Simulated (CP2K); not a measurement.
Runs of CP2K 2026.2 on RuN. It takes space group Fm-3m (No. 225, cubic). The conventional cell has a = 4.510 Å, b = 4.510 Å, c = 4.510 Å, α = 90.00°, β = 90.00°, γ = 90.00°. Ru (site symmetry m-3m) has 6 N at 2.25 Å as nearest neighbours. N (site symmetry m-3m) has 6 Ru at 2.25 Å as nearest neighbours. The cell comes from a database or a generator and needn't be the stable form of this composition.

```tsv
task	level	points a segment of the path (NPOINTS)	bands added on the path	cutoff of the non-local correlation (Ry)	gap on the mesh (eV)	pressure (GPa)
band structure	PBEsol	8	6	-	none	-36.9
band structure	M06-L	8	6	-	none	-25.6
single point	vdW-DF-cx	-	-	300	none	-34.9
single point	HLE16	-	-	-	none	(a)
band structure	LDA	8	6	-	none	-41.0
single point	RPBE	-	-	-	none	-24.7
```

Alike in all rows: potentials or basis POTENTIAL_UZH Ru GTH-PBE-q16, N GTH-PBE-q5; TZVP-MOLOPT-PBE-GTH basis; no spin polarisation; cell as given; k mesh 10 × 10 × 10; smearing fermi-dirac 0.05 eV.

Task: Fill in the values left out.

Result: (a) -67.8.

Caveats: the potentials were made for another functional, which shifts forces and pressure; the basis of atomic orbitals isn't converged, which shifts pressures, moduli and gaps; the pressure on the cell as given is tens of GPa (some runs); the potentials were made for a functional far from this one (some runs); the cell as given lies far from equilibrium (some runs).

A k mesh can miss the band edges, and the runs leave out spin-orbit coupling on Ru.

A gap of «none» marks a metal or a gap under the smearing width.

Runs at the PBE level aren't shown here.

Wall times with 2 atoms in the input: LDA band structure, 64 s; RPBE single point, 64 s; PBEsol band structure, 65 s; vdW-DF-cx single point, 65 s; HLE16 single point, 1.8 min; M06-L band structure, 3.3 min. They ran on one thread of Arm Neoverse V2. Launch command of the longest: `OMP_NUM_THREADS=1 cp2k.psmp -i run_bands.inp -o run_bands.out`. Each time covers all that its run computed. The hosts were shared with other jobs, which can slow a run.
